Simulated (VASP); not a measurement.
# TePb in VASP: notebook

Runs on TePb. Level: r2SCAN. Tasks: single point.

All numbers are computed with VASP 6.6.1; they aren't measurements. Logs are shortened: lines on timing, memory, paths and dates and some standing lists are left out, and cuts for length are marked.

**Measured values to compare with.**

From a printed reference work, monograph, for a bulk crystal of TePb at 4.2 K: band gap 0.19 eV (direct).

The runs below are set against these values where they give the same quantity.

## 1. The cell of the first run

The structure is trigonal, space group R-3m (No. 166). Conventional cell: a = 4.610 Å, b = 4.610 Å, c = 11.377 Å, α = 90.00°, β = 90.00°, γ = 120.00°. Within 4.3 Å of Te (site symmetry -3m) lie 6 Pb at 3.27 Å. Pb (site symmetry -3m) has 6 Te at 3.27 Å within 4.3 Å.

## 2. Single point, r2SCAN (equal xy, yz and zx engineering shears of +0.5 %)

The input, POSCAR:

```
TePb
1.0
    0.0163395415      3.2760780637      3.2760780637
    3.2760780637      0.0163395415      3.2760780637
    3.2760780637      3.2760780637      0.0163395415
Te Pb
1 1
Direct
    0.5000000000      0.5000000000      0.5000000000
    0.0000000000      0.0000000000      0.0000000000
```

The input, INCAR.step1:

```
SYSTEM = TePb
ALGO = Normal
EDIFF = 1E-5
ENCUT = 550
GGA = PE
GGA_COMPAT = .FALSE.
ISMEAR = 0
LASPH = .TRUE.
LCHARG = .FALSE.
LREAL = .FALSE.
LWAVE = .TRUE.
NBANDS = 17
NELM = 120
PREC = Accurate
SIGMA = 0.01
```

The input, INCAR.step2:

```
SYSTEM = TePb
ALGO = Normal
EDIFF = 1E-6
ENCUT = 550
GGA_COMPAT = .FALSE.
ISIF = 2
ISMEAR = 0
ISTART = 1
LASPH = .TRUE.
LCHARG = .TRUE.
LELF = .TRUE.
LMIXTAU = .TRUE.
LREAL = .FALSE.
LVHAR = .TRUE.
LWAVE = .FALSE.
METAGGA = R2SCAN
NBANDS = 17
NELM = 120
PREC = Accurate
SIGMA = 0.01
```

The input, KPOINTS:

```
k-points
0
G
  6 6 6
  0 0 0
```

Potentials or basis: VASP PAW PBE potentials, release 64 (Te, Pb_d).

On the command line:

```sh
$ cat potpaw_PBE.64/Te/POTCAR potpaw_PBE.64/Pb_d/POTCAR > POTCAR
$ cp INCAR.step1 INCAR
$ mpirun -np 1 vasp_std > vasp.out
$ cp INCAR.step2 INCAR
$ mpirun -np 1 vasp_std > vasp.out
```

OUTCAR:

```text
SYSTEM = TePb
   EDIFF = 1E-6
   ENCUT = 550
   ISIF = 2
   ISMEAR = 0
   ISTART = 1
   LASPH = .TRUE.
   LREAL = .FALSE.
   METAGGA = R2SCAN
   NELM = 120
   PREC = Accurate

 ion  position               nearest neighbor table
   1  0.500  0.500  0.500-   2 3.27   2 3.27   2 3.27   2 3.27   2 3.27   2 3.27
   2  0.000  0.000  0.000-   1 3.27   1 3.27   1 3.27   1 3.27   1 3.27   1 3.27

  LATTYP: Found a trigonal (rhomboedric) cell.
 ALAT       =     4.6331028415
 COS(alpha) =     0.5049812504

  Lattice vectors:

 A1 = (   0.0163395415,   3.2760780637,   3.2760780637)
 A2 = (   3.2760780637,   0.0163395415,   3.2760780637)
 A3 = (   3.2760780637,   3.2760780637,   0.0163395415)

Analysis of symmetry for initial positions (statically):
=====================================================================
 Subroutine PRICEL returns:
 Original cell was already a primitive cell.

 Routine SETGRP: Setting up the symmetry group for a
 trigonal (rhombohedral) supercell.

 Subroutine GETGRP returns: Found 12 space group operations
 (whereof 12 operations were pure point group operations)
 out of a pool of 12 trial point group operations.

The static configuration has the point symmetry D_3d.

Analysis of symmetry for dynamics (positions and initial velocities):
=====================================================================
 Subroutine PRICEL returns:
 Original cell was already a primitive cell.

 Routine SETGRP: Setting up the symmetry group for a
 trigonal (rhombohedral) supercell.

 Subroutine GETGRP returns: Found 12 space group operations
 (whereof 12 operations were pure point group operations)
 out of a pool of 12 trial point group operations.

The dynamic configuration has the point symmetry D_3d.

 Subroutine INISYM returns: Found 12 space group operations
 (whereof 12 operations are pure point group operations),
 and found     1 'primitive' translations

----------------------------------------------------------------------------------------

                                     Primitive cell

  volume of cell :      69.7961

  direct lattice vectors                    reciprocal lattice vectors
     0.016339541  3.276078064  3.276078064    -0.153768094  0.153004977  0.153004977
     3.276078064  0.016339541  3.276078064     0.153004977 -0.153768094  0.153004977
     3.276078064  3.276078064  0.016339541     0.153004977  0.153004977 -0.153768094

  length of vectors
     4.633102841  4.633102841  4.633102841     0.265453712  0.265453712  0.265453712

  position of ions in fractional coordinates (direct lattice)
     0.500000000  0.500000000  0.500000000
     0.000000000  0.000000000  0.000000000

  ion indices of the primitive-cell ions
   primitive index   ion index
                 1           1
                 2           2

----------------------------------------------------------------------------------------

 KPOINTS: k-points

Automatic generation of k-mesh.
 Grid dimensions read from file:
 generate k-points for:    6    6    6

 Generating k-lattice:

  Cartesian coordinates                     Fractional coordinates (reciprocal lattice)
    -0.025628016  0.025500830  0.025500830     0.166666667  0.000000000  0.000000000
     0.025500830 -0.025628016  0.025500830     0.000000000  0.166666667  0.000000000
     0.025500830  0.025500830 -0.025628016     0.000000000  0.000000000  0.166666667

  Length of vectors
     0.044242285  0.044242285  0.044242285

  Shift w.r.t. Gamma in fractional coordinates (k-lattice)
     0.000000000  0.000000000  0.000000000

 Subroutine IBZKPT returns following result:
 ===========================================

 Found     32 irreducible k-points:

 Following reciprocal coordinates:
            Coordinates               Weight
  0.000000  0.000000  0.000000      1.000000
  0.166667  0.000000  0.000000      6.000000
  0.333333  0.000000  0.000000      6.000000
  0.500000  0.000000  0.000000      3.000000
  0.166667  0.166667  0.000000      6.000000
  0.333333  0.166667  0.000000     12.000000
[... 16 lines left out ...]
  0.500000  0.500000  0.166667      6.000000
 -0.333333  0.500000  0.166667     12.000000
 [... further k-points ...]
   k-points           NKPTS =     32   k-points in BZ     NKDIM =     32   number of bands    NBANDS=     17
   number of dos      NEDOS =    301   number of ions     NIONS =      2
   total plane-waves  NPLWV =  46656
   dimension x,y,z NGX =    36 NGY =   36 NGZ =   36
   dimension x,y,z NGXF=    72 NGYF=   72 NGZF=   72
   ions per type =               1   1
   NGX,Y,Z   is equivalent  to a cutoff of  12.92, 12.92, 12.92 a.u.
   NGXF,Y,Z  is equivalent  to a cutoff of  25.84, 25.84, 25.84 a.u.
 SYSTEM =  TePb
   PREC   = accura    normal or accurate (medium, high low for compatibility)
   ISTART =      1    job   : 0-new  1-cont  2-samecut
   ICHARG =      0    charge: 1-file 2-atom 10-const
   ISPIN  =      1    spin polarized calculation?
   LNONCOLLINEAR =      F non collinear calculations
   LSORBIT =      F    spin-orbit coupling
   LASPH  =      T    aspherical Exc in radial PAW
   ENCUT  =  550.0 eV  40.42 Ry    6.36 a.u.   8.86  8.86  8.86*2*pi/ulx,y,z
   NELM   =    120;   NELMIN=  2; NELMDL=  0     # of ELM steps
   EDIFF  = 0.1E-05   stopping-criterion for ELM
   LREAL  =      F    real-space projection
   EDIFFG = 0.1E-04   stopping-criterion for IOM
   NSW    =      0    number of steps for IOM
   IBRION =     -1    ionic relax: 0-MD 1-quasi-New 2-CG
   NFREE  =      0    steps in history (QN), initial steepest desc. (CG)
   ISIF   =      2    stress and relaxation
   ISYM   =      2    0-nonsym 1-usesym 2-fastsym
   POTIM  = 0.5000    time-step for ionic-motion
   TEBEG  =    0.0;   TEEND  =   0.0 temperature during run
   PSTRESS=    0.0 pullay stress
   NELECT =      20.0000    total number of electrons
   NUPDOWN=      -1.0000    fix difference up-down
   EMIN   =  10.00;   EMAX   =-10.00  energy-range for DOS
   EFERMI =   0.00;   METHOD = LEGACY
   ISMEAR =     0;   SIGMA  =   0.01  broadening in eV -4-tet -1-fermi 0-gaus
   EFERMI_NEDOS =   21; number of points for ismear=-14 and -15
   IALGO  =     38    algorithm
   IMIX   =      4    mixing-type and parameters
     AMIX     =   0.40;   BMIX     =  1.00
     AMIX_MAG =   1.60;   BMIX_MAG =  1.00
  volume/ion in A,a.u.               =      34.90       235.50
  Fermi-wavevector in a.u.,A,eV,Ry     =   1.079297  2.039576 15.849185  1.164882
  Thomas-Fermi vector in A             =   2.215258
   LORBIT       =      0    0 simple, 1 ext, 2 COOP (PROOUT), +10 PAW based schemes
   METAGGA = R2SCAN    functional components
   LHFCALC =     F    Hartree Fock is set to
   AEXX    =    0.0000 exact exchange contribution
   IVDW    =     0    specifies the selected vdW correction
   LEPSILON=     F    determine dielectric tensor
   LRPA    =     F    only Hartree local field effects (RPA)
 non-spin polarized calculation
 Gauss-broadening in eV      SIGMA  =   0.01
  energy-cutoff  :      550.00
  volume of cell :       69.80
 maximum number of plane-waves:      2085
   NGX = 17   NGY = 17   NGZ = 17

 number of electron      20.0000002 magnetization

 Free energy of the ion-electron system (eV)
  ---------------------------------------------------
  ext. energy  EPLUGINS =         0.00000000
  ---------------------------------------------------
  free energy    TOTEN  =       -82.70622343 eV

  energy without entropy =      -82.70622343  energy(sigma->0) =      -82.70622343

 E-fermi :   5.2032     XC(G=0):  -9.6526

 val. band max:        5.0991574567   @ k =   0.5000   0.5000   0.5000
 cond. band min:       6.1442119518   @ k =   0.5000   0.0000   0.0000
 fundamental gap:      1.0450544951
 Fermi energy:         5.2032204013

 k-point     1 :       0.0000    0.0000    0.0000
  band No.  band energies     occupation
      1     -12.2499      2.00000
      2     -12.2499      2.00000
      3     -12.2409      2.00000
      4     -12.2409      2.00000
      5     -12.2403      2.00000
      6      -7.1537      2.00000
[... 9 lines left out ...]
     16      11.3635      0.00000
     17      13.0070      0.00000

 k-point     2 :       0.1667    0.0000    0.0000
  band No.  band energies     occupation
      1     -12.2531      2.00000
      2     -12.2526      2.00000
      3     -12.2402      2.00000
      4     -12.2377      2.00000
      5     -12.2369      2.00000
      6      -6.9163      2.00000
[... 9 lines left out ...]
     16      11.8791      0.00000
     17      14.5805      0.00000

 k-point     3 :       0.3333    0.0000    0.0000
  band No.  band energies     occupation
      1     -12.2605      2.00000
      2     -12.2595      2.00000
      3     -12.2391      2.00000
      4     -12.2299      2.00000
      5     -12.2291      2.00000
      6      -6.2715      2.00000
[... 9 lines left out ...]
     16      13.2683      0.00000
     17      16.5005      0.00000

 k-point     4 :       0.5000    0.0000    0.0000
  band No.  band energies     occupation
      1     -12.2643      2.00000
      2     -12.2631      2.00000
      3     -12.2386      2.00000
      4     -12.2259      2.00000
      5     -12.2252      2.00000
      6      -5.7283      2.00000
[... 9 lines left out ...]
     16      14.8033      0.00000
     17      14.8478      0.00000

 k-point     5 :       0.1667    0.1667    0.0000
  band No.  band energies     occupation
      1     -12.2605      2.00000
      2     -12.2474      2.00000
      3     -12.2427      2.00000
      4     -12.2355      2.00000
      5     -12.2350      2.00000
      6      -6.8394      2.00000
[... 9 lines left out ...]
     16      12.6924      0.00000
     17      13.5595      0.00000

 k-point     6 :       0.3333    0.1667    0.0000
  band No.  band energies     occupation
      1     -12.2707      2.00000
      2     -12.2503      2.00000
      3     -12.2420      2.00000
      4     -12.2308      2.00000
      5     -12.2278      2.00000
      6      -6.3352      2.00000
[... 9 lines left out ...]
     16      13.9990      0.00000
     17      15.2149      0.00000

 k-point     7 :       0.5000    0.1667    0.0000
  band No.  band energies     occupation
      1     -12.2735      2.00000
      2     -12.2576      2.00000
      3     -12.2376      2.00000
      4     -12.2286      2.00000
      5     -12.2239      2.00000
      6      -5.6879      2.00000
[... 9 lines left out ...]
     16      14.9724      0.00000
     17      15.5007      0.00000

 k-point     8 :      -0.3333    0.1667    0.0000
  band No.  band energies     occupation
      1     -12.2664      2.00000
      2     -12.2613      2.00000
      3     -12.2364      2.00000
      4     -12.2287      2.00000
      5     -12.2276      2.00000
      6      -5.8663      2.00000
[... 9 lines left out ...]
     16      14.3719      0.00000
     17      15.8735      0.00000
[... 203 lines left out ...]
      1     -12.2708      2.00000
      2     -12.2506      2.00000
      3     -12.2418      2.00000
      4     -12.2304      2.00000
      5     -12.2283      2.00000
      6      -6.3397      2.00000
[... 9 lines left out ...]
     16      14.0261      0.00000
     17      15.1743      0.00000

 k-point    20 :       0.5000    0.3333    0.1667
  band No.  band energies     occupation
      1     -12.2808      2.00000
      2     -12.2519      2.00000
      3     -12.2402      2.00000
      4     -12.2273      2.00000
      5     -12.2243      2.00000
      6      -5.8178      2.00000
[... 9 lines left out ...]
     16      14.6623      0.00000
     17      15.1342      0.00000

 k-point    21 :      -0.3333    0.3333    0.1667
  band No.  band energies     occupation
      1     -12.2839      2.00000
      2     -12.2545      2.00000
      3     -12.2347      2.00000
      4     -12.2319      2.00000
      5     -12.2210      2.00000
      6      -5.4448      2.00000
[... 9 lines left out ...]
     16      15.8559      0.00000
     17      16.1385      0.00000

 k-point    22 :      -0.1667    0.3333    0.1667
  band No.  band energies     occupation
      1     -12.2808      2.00000
      2     -12.2518      2.00000
      3     -12.2405      2.00000
      4     -12.2272      2.00000
      5     -12.2242      2.00000
      6      -5.8117      2.00000
[... 9 lines left out ...]
     16      14.6079      0.00000
     17      15.1770      0.00000

 k-point    23 :       0.5000    0.5000    0.1667
  band No.  band energies     occupation
      1     -12.2960      2.00000
      2     -12.2454      2.00000
      3     -12.2448      2.00000
      4     -12.2220      2.00000
      5     -12.2210      2.00000
      6      -5.5756      2.00000
[... 9 lines left out ...]
     16      15.6637      0.00000
     17      16.3302      0.00000

 k-point    24 :      -0.3333    0.5000    0.1667
  band No.  band energies     occupation
      1     -12.2958      2.00000
      2     -12.2481      2.00000
      3     -12.2416      2.00000
      4     -12.2262      2.00000
      5     -12.2181      2.00000
      6      -5.3831      2.00000
[... 9 lines left out ...]
     16      16.2216      0.00000
     17      17.0607      0.00000

 [... further k-points ...]
[... 5 lines left out ...]
  --------------------------------------------------------------------------------------
  -------------------------------------------------------------------------------------
  Total       -0.0039187     -0.0039187     -0.0039187     -0.0336058     -0.0336058     -0.0336058
  in kB       -0.0899536     -0.0899536     -0.0899536     -0.7714233     -0.7714233     -0.7714233
  external PRESSURE =      -0.0899536 kB  Pullay stress =       0.0000000 kB

 VOLUME and BASIS-vectors are now :
 -----------------------------------------------------------------------------
  energy-cutoff  :      550.00
  volume of cell :       69.80
      direct lattice vectors                 reciprocal lattice vectors
     0.016339541  3.276078064  3.276078064    -0.153768094  0.153004977  0.153004977
     3.276078064  0.016339541  3.276078064     0.153004977 -0.153768094  0.153004977
     3.276078064  3.276078064  0.016339541     0.153004977  0.153004977 -0.153768094

 POSITION                                       TOTAL-FORCE (eV/Angst)
 -----------------------------------------------------------------------------------
      3.28425      3.28425      3.28425        -0.000000      0.000000     -0.000000
      0.00000      0.00000      0.00000         0.000000     -0.000000      0.000000
 -----------------------------------------------------------------------------------
    total drift:                               -0.000000      0.000000      0.000000

  FREE ENERGIE OF THE ION-ELECTRON SYSTEM (eV)
  ---------------------------------------------------
  free  energy   TOTEN  =       -82.7062234327 eV

  energy  without entropy=      -82.7062234327  energy(sigma->0) =      -82.70622343
```

Wall time 5.3 min (1 thread of Intel Xeon 8481C, shared host); peak memory 0.24 GiB.

Results:

- Free energy: -82.7062 eV
- Pressure: 0.0 GPa
- Band gap on the k mesh: 1.04 eV (least direct gap 1.09 eV)

Caveat: the cell differs from its parent crystal (equal xy, yz and zx engineering shears of +0.5 %); the PAW data sets were made with another functional, which shifts forces and pressure a little; spin-orbit coupling is left out, which moves the levels of the heavy elements. A k mesh can miss the band edges.

## 3. Single point, r2SCAN

This run uses another cell than the first one, of 34.38 Å³/atom.

The input, POSCAR:

```
TePb
1.0
    0.0000000000      3.2515687515      3.2515687515
    3.2515687515      0.0000000000      3.2515687515
    3.2515687515      3.2515687515      0.0000000000
Te Pb
1 1
Direct
    0.5000000000      0.5000000000      0.5000000000
    0.0000000000      0.0000000000      0.0000000000
```

The input, INCAR.step1:

```
SYSTEM = TePb
  PREC = Accurate
  ENCUT = 550
  ISMEAR = 0
  SIGMA = 0.01
  LREAL = .False.
  LASPH = .True.
  NELM = 120
  NBANDS = 17
  GGA = PE
  ALGO = Normal
  EDIFF = 1E-5
  LWAVE = .True.
  LCHARG = .False.
  GGA_COMPAT = .False.
```

The input, INCAR.step2:

```
SYSTEM = TePb
  PREC = Accurate
  ENCUT = 550
  EDIFF = 1E-6
  ISMEAR = 0
  SIGMA = 0.01
  LREAL = .False.
  LASPH = .True.
  NELM = 120
  ALGO = Normal
  ISIF = 2
  LWAVE = .False.
  LCHARG = .True.
  METAGGA = R2SCAN
  LMIXTAU = .True.
  LELF = .True.
  LVHAR = .True.
  NBANDS = 17
  ISTART = 1
  GGA_COMPAT = .False.
```

The input, KPOINTS:

```
Automatic mesh
0
Gamma
  6 6 6
  0 0 0
```

Potentials or basis: VASP PAW PBE potentials, release 64 (Te, Pb_d).

On the command line:

```sh
$ cat potpaw_PBE.64/Te/POTCAR potpaw_PBE.64/Pb_d/POTCAR > POTCAR
$ cp INCAR.step1 INCAR
$ mpirun -np 1 vasp_std > vasp.out
$ cp INCAR.step2 INCAR
$ mpirun -np 1 vasp_std > vasp.out
```

Run time: 96 s. Hardware: 1 thread of Intel Xeon 8481C, shared host; peak memory 0.22 GiB.

It converged, with:

- Free energy: -82.7042 eV
- Pressure: 0.7 GPa
- Band gap on the k mesh: 1.06 eV

Levels at points of the mesh, in eV from the valence-band top:
| k point | band 6 | band 7 | band 8 | band 9 | band 10 | band 11 | band 12 | band 13 | band 14 | band 15 |
| --- | --- | --- | --- | --- | --- | --- | --- | --- | --- | --- |
| (0.00, 0.00, 0.00) | -12.35 | -5.68 | -1.42 | -1.42 | -1.42 | 4.33 | 4.33 | 4.33 | 6.23 | 6.23 |
| (0.50, 0.00, 0.00) | -10.89 | -8.79 | -0.95 | -0.95 | 0.00 | 1.06 | 1.47 | 1.47 | 8.92 | 9.65 |
| (0.50, 0.50, 0.00) | -10.64 | -7.47 | -4.53 | -2.85 | -2.85 | 3.67 | 5.76 | 5.76 | 7.06 | 10.49 |

Caveat: the PAW data sets were made with another functional, which shifts forces and pressure a little; spin-orbit coupling is left out, which moves the levels of the heavy elements.

## 4. Comparison with measurements

Step 3. A measured gap of TePb is 0.19 eV (direct; 4.2 K; a printed reference work, monograph); the calculated 1.06 eV misses it by +0.87 eV. Spin-orbit coupling on Pb, Te is left out. The value is that of r2SCAN on a finite k mesh, which can miss the band edges, without temperature or zero-point motion.
